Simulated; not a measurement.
Defects and dopants in YbGe2Ru2

Calculated with a plane-wave PAW code (scalar-relativistic, PAW set soft_2), not measured. The host crystal, relaxed (Kohn–Sham gap 0.00 eV):

```cif
data_structure
_symmetry_space_group_name_H-M 'I4/mmm'
_symmetry_Int_Tables_number 139
_cell_length_a 4.1835
_cell_length_b 4.1835
_cell_length_c 9.9166
_cell_angle_alpha 90.000
_cell_angle_beta 90.000
_cell_angle_gamma 90.000
_cell_volume 173.56
loop_
_atom_site_label
_atom_site_type_symbol
_atom_site_symmetry_multiplicity
_atom_site_Wyckoff_symbol
_atom_site_fract_x
_atom_site_fract_y
_atom_site_fract_z
_atom_site_occupancy
Yb1 Yb 2 a 0.00000 0.00000 0.00000 1
Ru1 Ru 4 d 0.00000 0.50000 0.25000 1
Ge1 Ge 4 e 0.00000 0.00000 0.37147 1
```

Atoms are relaxed in small periodic supercells at the host's cell. Formation energies are those of the neutral defect, with atoms from and to the elements' standard states and no corrections; they are left out where an element with a U changes, an open 4f shell is known to end too high at times, atoms moved far or the cell holds a carrier in a band. Distances are those to the atoms of the nearest element, out to 1.25 times the shortest (mean and range); atoms of other elements can lie among them. They are left out where the atom moved off its site or the cell is too small to hold the shell. Moments under 0.05 μB aren't shown.

| defect | method | host atoms | formation energy (eV) | nearest element, host → defect (Å) | notes |
| --- | --- | --- | --- | --- | --- |
| Ru on a Yb site + Yb on a Ru site | PBEsol | 25 | 5.84 | – | – |
| Ru interstitial | PBEsol | 25 | 2.48 | 2 Yb: 2.12 → 2.52 | b |
| Yb interstitial | PBEsol | 25 | ? | – | a b c |
| Lu on a Ge site | PBEsol | 25 | 2.33 | 4 Ru: 2.41 → 2.56 | – |

Notes: a, the moment set at the start was not kept; b, one start site alone, and another structure may lie lower; c, open f or d shells may hold a state above the lowest.

Problem. What does the calculation give for the withheld row?

Solution. formation energy (eV): 3.17.

Among the PBEsol rows the formation energy rises in the order Lu on a Ge site (2.33), Ru interstitial (2.48), Yb interstitial (3.17), Ru on a Yb site + Yb on a Ru site (5.84).

Caveats: 4f shell without a U, which puts 4f levels too near the Fermi level; one start alone; small cells.

Wall time of the runs, where recorded: PBEsol single point (4 runs, 25 atoms), 4.8 to 25 s each; PBEsol cell relaxation (4 runs, 5 atoms), 20 to 68 s each; PBEsol relaxation (4 runs, 25 to 26 atoms), 2.5 to 23 min each. They ran on 8 threads of various AMD EPYC and Intel Xeon processors. Launch command: `dft run input.yaml --threads 8 --pin off --max-ram 14336MiB --backend cpu --events-out ev --progress --plain --runs-dir out`. This isn't a like-for-like benchmark. The machines were shared with other jobs. The program was a development build.
